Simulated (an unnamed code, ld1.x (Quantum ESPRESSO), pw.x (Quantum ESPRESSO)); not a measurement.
## Mg: does the ultrasoft potential hold in the solid?

magnesium, ultrasoft, made with ld1.x (Quantum ESPRESSO) 7.5 (PBE, scalar-relativistic). Core [He], reference 2s2 2p6 3s2 3p0. Waves: 2s (bound): rcut 0.95, rcutus 1.15 bohr; 3s (bound): rcut 0.95, rcutus 1.15 bohr; 2p (bound): rcut 1.05, rcutus 1.30 bohr; 3p (bound, empty): rcut 1.05, rcutus 1.30 bohr; 3d channel at 0.05 Ry: rcut 0.90, rcutus 1.15 bohr; 3d channel at 0.85 Ry: rcut 0.90, rcutus 1.15 bohr. Local part: all-electron potential smoothed inside 1.00 bohr (lloc = -1). Core correction: Bessel-smoothed model core inside 1.10 bohr. Augmentation charge: PSQ, inside the norm-conserving radii.

Atomic tests: largest excitation error: +112 meV (all-electron minus pseudo) for 2s2 2p5 3s2 3p0, out of 7 test configurations; lowest eigenvalue of the overlap operator: -0.20 (s channel); it is negative, so in a basis up to 400 Ry S is not positive definite; density cutoff estimated by the generator: 461 Ry.

Crystal test: bcc Mg in pw.x 7.5, no spin, 13³ k-points, Fermi–Dirac smearing 0.01 Ry, cutoffs 100/800 Ry. The lattice is a test structure that the element need not adopt, and mesh and smearing are coarse.

pw.x input:

```
&control
  calculation='scf', prefix='x', pseudo_dir='./', outdir='./tmp', tstress=.true., disk_io='low'
/
&system
  ibrav=0, nat=1, ntyp=1, ecutwfc=100, ecutrho=800, nbnd=12,
  occupations='smearing', smearing='fd', degauss=0.01
/
&electrons
  conv_thr=1e-09, mixing_beta=0.4, electron_maxstep=70
/
ATOMIC_SPECIES
Mg 1.0 Mg.UPF
CELL_PARAMETERS angstrom
  -1.78814222 1.78814222 1.78814222
  1.78814222 -1.78814222 1.78814222
  1.78814222 1.78814222 -1.78814222
ATOMIC_POSITIONS crystal
Mg 0.0000 0.0000 0.0000
K_POINTS automatic
13 13 13 0 0 0
```

```bash
pw.x < Mg.scf.in > Mg.scf.out
```

Q: How does the run end?

A: Failed (cdiaghg: S matrix not positive definite). The atomic test gives a lowest overlap eigenvalue of -0.20 in the s channel. The ghost test of this file was not conclusive. Its overlap operator is not positive definite. The log shows:

```
Message from routine setup:
     using ibrav=0 with symmetry is DISCOURAGED, use correct ibrav instead
     lattice parameter (alat)  =       5.8528  a.u.
     unit-cell volume          =     154.3344 (a.u.)^3
     number of electrons       =        10.00
     number of Kohn-Sham states=           12
     kinetic-energy cutoff     =     100.0000  Ry
     charge density cutoff     =     800.0000  Ry
     scf convergence threshold =      1.0E-09
     Exchange-correlation= PBE
     number of k points=    84  Fermi-Dirac smearing, width (Ry)=  0.0100
     iteration #  1     ecut=   100.00 Ry     beta= 0.40
     Error in routine cdiaghg (41):
     S matrix not positive definite
```
